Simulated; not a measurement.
## BeCl2: relaxation

Input:

```yaml
crystal:
  lattice:
    - [0.0, 0.0, 5.325585]
    - [5.350565, 0.0, 0.0]
    - [2.675283, 4.998441, -2.662793]
  atoms:
    - { symbol: Cl, position: [0.11501, 0.09919, 0.23002] }
    - { symbol: Cl, position: [0.88499, 0.90081, 0.76998] }
    - { symbol: Cl, position: [0.38499, 0.32921, 0.76998] }
    - { symbol: Cl, position: [0.61501, 0.67079, 0.23002] }
    - { symbol: Be, position: [0.25, 0.0, 0.0] }
    - { symbol: Be, position: [0.75, 0.0, 0.0] }
  symmetry: { tolerance: 0.0003 }
kpoints:
  mp_grid: { grid: [5, 5, 5], shift: [0, 0, 0] }
magnetization:
  spin_polarized: false
scf:
  occupations: { method: fermi_dirac }
  lower_state_search: "off"
hamiltonian:
  pseudopotentials: { kind: paw }
  xc: pbe
basis:
  ecutwfc: 420
  fft_grid_basis: typed
relax:
  max_steps: 60
  cell: { p_target: 20.0 }
output:
  forces: true
  stress: true
  eigenvalues: true
  bader: true
  populations: true
  elf: true
  write_potential: true
  volumetric_format: npy
  dos:
    e_range: [-12, 8]
    de: 0.05
    projected: { site_lists: { Be: [Be], Cl: [Cl] } }
  write_density: true
checkpoint:
  read: saved_state
```

Launch command:

```bash
dft run input.yaml --threads 2 --pin off --max-ram 3584MiB --backend cpu --events-out ev --progress --plain --runs-dir out
```

Origin of the cell: a known structure type with other elements, at an estimated volume, so it need not be a known compound.

The smearing width isn't typed, so it takes its default of 0.1 eV.

The saved state is a converged single point of the same cell.

Steps («new basis» is an SCF on plane waves selected anew at the same cell):

```
step  ΔH (meV/atom)  max force component (eV/Å)  P (GPa)  volume (Å³)  SCF iterations   step was
   1            0.0                       0.728    -2.80       142.43               4   accepted
   2         -395.9                       0.200     1.95       123.31               6   accepted
   3         -656.3                       0.423     9.46       106.65               6   accepted
   4         -790.8                       0.344    16.42        93.53               6   accepted
   5         -809.2                       0.137    21.98        86.19               6   accepted
   6         -812.0                       0.044    20.60        87.57               5   accepted
   7         -812.5                       0.027    19.96        88.13               4   accepted
   8         -812.6                       0.002    20.00        88.15               4   accepted
   9         -812.5                       0.002    20.00        88.15               5  new basis
```

The starting structure.

Space group Ibam (No. 72); the run's cell has a = 5.326 Å, b = 5.351 Å, c = 6.264 Å, α = 64.72°, β = 115.16°, γ = 90.00°. Shortest distances: Be–Cl 2.10 Å, Be–Be 2.66 Å, Cl–Cl 3.25 Å.

After:

Space group Ibam (No. 72); the run's cell has a = 4.758 Å, b = 4.300 Å, c = 5.371 Å, α = 66.41°, β = 116.29°, γ = 90.00°. Shortest distances: Be–Cl 1.95 Å, Be–Be 2.38 Å, Cl–Cl 3.01 Å.

```
CELL_PARAMETERS angstrom
0.00000 0.00000 4.75840
4.29952 0.00000 0.00000
2.14976 4.30886 -2.37920
ATOMIC_POSITIONS crystal
Cl 0.12797 0.12501 0.25595
Cl 0.87203 0.87499 0.74405
Cl 0.37203 0.38096 0.74405
Cl 0.62797 0.61904 0.25595
Be 0.25000 0.00000 0.00000
Be 0.75000 0.00000 0.00000
```

| Quantity | Value |
| --- | --- |
| Enthalpy lowered by | 812.5 meV/atom |
| Volume change | -38.11 % |
| Final pressure | 20.00 GPa |
| Relaxation steps listed | 9 |

Caveats: the relaxation held the start's symmetry, so the end may be a saddle point.

The run took 44 s on 2 threads of Arm Neoverse V2, on a shared host, peak memory 0.42 GiB, from a saved density.
